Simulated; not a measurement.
Computed with an electronic-structure code, DFT PBE, scalar-relativistic, plane waves, PAW. All cells share a 420 eV cutoff and Γ-centred k meshes spaced at most about 0.3 Å⁻¹ (about 0.25 or finer for metals, 2π included). No spin polarisation.

These are static total energies at zero pressure.

Question: Order these relaxed structures of AlGa3As2 by energy, lowest first, with the energy over the lowest of them.
A.

Space group P6/mmm (No. 191). a = 6.376 Å, b = 6.376 Å, c = 3.881 Å, α = 90.00°, β = 90.00°, γ = 120.00°
```json
{"atom": "Al", "site": "1a", "symmetry": "6/mmm", "x": "0.0000", "y": "0.0000", "z": "0.0000"}
{"atom": "Ga", "site": "3g", "symmetry": "mmm", "x": "0.5000", "y": "0.5000", "z": "0.5000"}
{"atom": "As", "site": "2c", "symmetry": "-6m2", "x": "0.6667", "y": "0.3333", "z": "0.0000"}
```

B.

Space group R-3m:H (No. 166). a = 5.200 Å, b = 5.200 Å, c = 15.575 Å, α = 90.00°, β = 90.00°, γ = 120.00°
```json
{"atom": "Al", "site": "3b", "symmetry": "-3m", "x": "0.3333", "y": "0.6667", "z": "0.1667"}
{"atom": "Ga", "site": "9e", "symmetry": ".2/m", "x": "0.0000", "y": "0.5000", "z": "0.0000"}
{"atom": "As", "site": "6c", "symmetry": "3m", "x": "0.0000", "y": "0.0000", "z": "0.1703"}
```

C.

Space group R-3m:H (No. 166). a = 3.844 Å, b = 3.844 Å, c = 28.280 Å, α = 90.00°, β = 90.00°, γ = 120.00°
```csv
atom,site,symmetry,x,y,z
Al,3b,-3m,0.3333,0.6667,0.1667
Ga,3a,-3m,0.0000,0.0000,0.0000
Ga,6c,3m,0.3333,0.6667,0.0615
As,6c,3m,0.6667,0.3333,0.1146
```

Answer: C (0 meV/atom), B (337 meV/atom), A (361 meV/atom). Counting As atoms around Al and Ga (those within 1.25 times the shortest such distance or 1.15 times the sum of covalent radii; the shortest distance is added where it is long for a bond; a slash parts the counts of unlike sites): C has Al 6, Ga 3/6 from 3.9 Å; B has Al 6 from 3.0 Å, Ga 2 from 2.9 Å; A has Al 6 from 3.7 Å, Ga 4. All come from invented guesses.

The k mesh leaves some 4 meV/atom of noise in the energy of each metallic cell. Cells relaxed within their symmetry can be saddle points. Some candidate types were left out of the draw beforehand, so a known form may be missing.
